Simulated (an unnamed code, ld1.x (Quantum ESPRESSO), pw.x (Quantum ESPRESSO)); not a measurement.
## Mn (Z = 25): does the TM potential hold in the solid?

* Element: manganese
* Generator: ld1.x (Quantum ESPRESSO) 7.5
* Type: norm-conserving Troullier–Martins (Kleinman–Bylander form)
* Functional: PBE
* Relativity: scalar-relativistic
* Frozen core: [Ar]
* Valence charge: 7
* Reference configuration: 3d5 4s1.5 4p0 (charge +0.5)
* Partial waves: 4p (bound, empty): rc 2.95 bohr; 3d (bound): rc 2.00 bohr; 4s (bound): rc 1.80 bohr
* Local potential: the s channel
* Core correction: a·sin(br)/r model core inside 0.80 bohr

Atomic tests: cutoffs needed: 70 Ry and 110 Ry (the cutoffs (Ry, on a coarse ladder) from which the occupation-weighted sum of valence levels, in a spherical-Bessel basis at the reference potential, stays within 10 and 1 mRy of its value at 400 Ry); ghost test: no extra level below or beside the all-electron valence levels (p, d, s, f tested) (spherical-Bessel basis up to 400 Ry, 20 bohr box); largest excitation error: -1481 meV (all-electron minus pseudo) for 3d3 4s0 4p0, out of 7 test configurations.

Crystal test: diamond Mn in pw.x 7.5, no spin, 9³ k-points, Fermi–Dirac smearing 0.01 Ry, cutoffs 135/540 Ry. The reference is all-electron LAPW (unnamed code) with the same functional, mesh and smearing; V0 and B0 come from Birch–Murnaghan fits to the pressures at five volumes. Errors are pseudo minus all-electron; Δ is the rms difference of the E(V) curves that follow from these fits, minima aligned, over ±6 % about the mean V0. Mesh and smearing are coarse, so the numbers serve the comparison and aren't converged zero-temperature values; the lattice is a test structure that the element need not adopt. Spin polarisation and strong correlation are left out, which matters for this element.

| V (Å³/atom) | P all-electron (GPa) | P pseudo (GPa) |
| --- | --- | --- |
| 14.429 | 8.26 | 17.83 |
| 14.808 | 3.88 | 12.78 |
| 15.188 | 0.04 | 8.33 |
| 15.568 | -3.33 | 4.38 |
| 15.947 | -6.29 | 0.90 |

All-electron: a0 = 4.953 Å (V0 = 15.19 Å³/atom), B0 = 143.7 GPa.

Pseudopotential: mean pressure error (GPa): +8.33. The pressure does not cross zero within the volumes sampled, so no fit is given. The largest radius (2.95 bohr) exceeds half the bond length (2.03 bohr), so the spheres overlap, which is one possible source of error among others. This is a poor potential for the solid.

At the middle volume, how do free energy and pressure move when the wave cutoff is lowered (ecutrho kept at four times it)?

```csv
cutoff (Ry),shift of F (meV/atom),shift of P (GPa)
61,+282.3,-24.59
81,+17.3,-0.03
108,+10.5,-0.27
```

Input at the middle volume:

```
&control
  calculation='scf', prefix='x', pseudo_dir='./', outdir='./tmp', tstress=.true., disk_io='low'
/
&system
  ibrav=0, nat=2, ntyp=1, ecutwfc=135, ecutrho=540, nbnd=15,
  occupations='smearing', smearing='fd', degauss=0.01
/
&electrons
  conv_thr=1e-09, mixing_beta=0.4, electron_maxstep=70
/
ATOMIC_SPECIES
Mn 1.0 Mn.UPF
CELL_PARAMETERS angstrom
  0.00000000 2.47647261 2.47647261
  2.47647261 0.00000000 2.47647261
  2.47647261 2.47647261 0.00000000
ATOMIC_POSITIONS crystal
Mn 0.0000 0.0000 0.0000
Mn 0.2500 0.2500 0.2500
K_POINTS automatic
9 9 9 0 0 0
```

```bash
pw.x < Mn.scf.in > Mn.scf.out
```

Lines of the output:

```
Message from routine setup:
     using ibrav=0 with symmetry is DISCOURAGED, use correct ibrav instead
     lattice parameter (alat)  =       6.6183  a.u.
     unit-cell volume          =     204.9874 (a.u.)^3
     number of electrons       =        14.00
     number of Kohn-Sham states=           15
     kinetic-energy cutoff     =     135.0000  Ry
     charge density cutoff     =     540.0000  Ry
     scf convergence threshold =      1.0E-09
     Exchange-correlation= PBE
     number of k points=    35  Fermi-Dirac smearing, width (Ry)=  0.0100
     iteration #  1     ecut=   135.00 Ry     beta= 0.40
     total energy              =     -89.64875258 Ry
     estimated scf accuracy    <       0.43424734 Ry
     iteration #  2     ecut=   135.00 Ry     beta= 0.40
     total energy              =     -89.73452180 Ry
     estimated scf accuracy    <       0.01302505 Ry
     iteration #  3     ecut=   135.00 Ry     beta= 0.40
     total energy              =     -89.73579582 Ry
     estimated scf accuracy    <       0.00368578 Ry
     iteration #  4     ecut=   135.00 Ry     beta= 0.40
     total energy              =     -89.73598345 Ry
     estimated scf accuracy    <       0.00015308 Ry
     iteration #  5     ecut=   135.00 Ry     beta= 0.40
     total energy              =     -89.73604479 Ry
     estimated scf accuracy    <       0.00002196 Ry
     iteration #  6     ecut=   135.00 Ry     beta= 0.40
     total energy              =     -89.73605018 Ry
     estimated scf accuracy    <       0.00000399 Ry
     iteration #  7     ecut=   135.00 Ry     beta= 0.40
     total energy              =     -89.73605101 Ry
     estimated scf accuracy    <       0.00000016 Ry
     iteration #  8     ecut=   135.00 Ry     beta= 0.40
     total energy              =     -89.73605105 Ry
     estimated scf accuracy    <          8.9E-09 Ry
     iteration #  9     ecut=   135.00 Ry     beta= 0.40
     the Fermi energy is     9.2534 ev
!    total energy              =     -89.73605106 Ry
     estimated scf accuracy    <          7.6E-10 Ry
     smearing contrib. (-TS)   =      -0.00947799 Ry
     The total energy is F=E-TS. E is the sum of the following terms:
     one-electron contribution =       5.20454439 Ry
     hartree contribution      =      12.33588916 Ry
     xc contribution           =     -50.86502304 Ry
     ewald contribution        =     -56.40198357 Ry
     convergence has been achieved in   9 iterations
          total   stress  (Ry/bohr**3)                   (kbar)     P=       83.28
```

The run at the middle volume (35 k-points, 9 iterations) took about 31 s on one core of a shared host (Intel(R) Xeon(R) 6975P-C, 192 threads, 378 GiB, load 66).
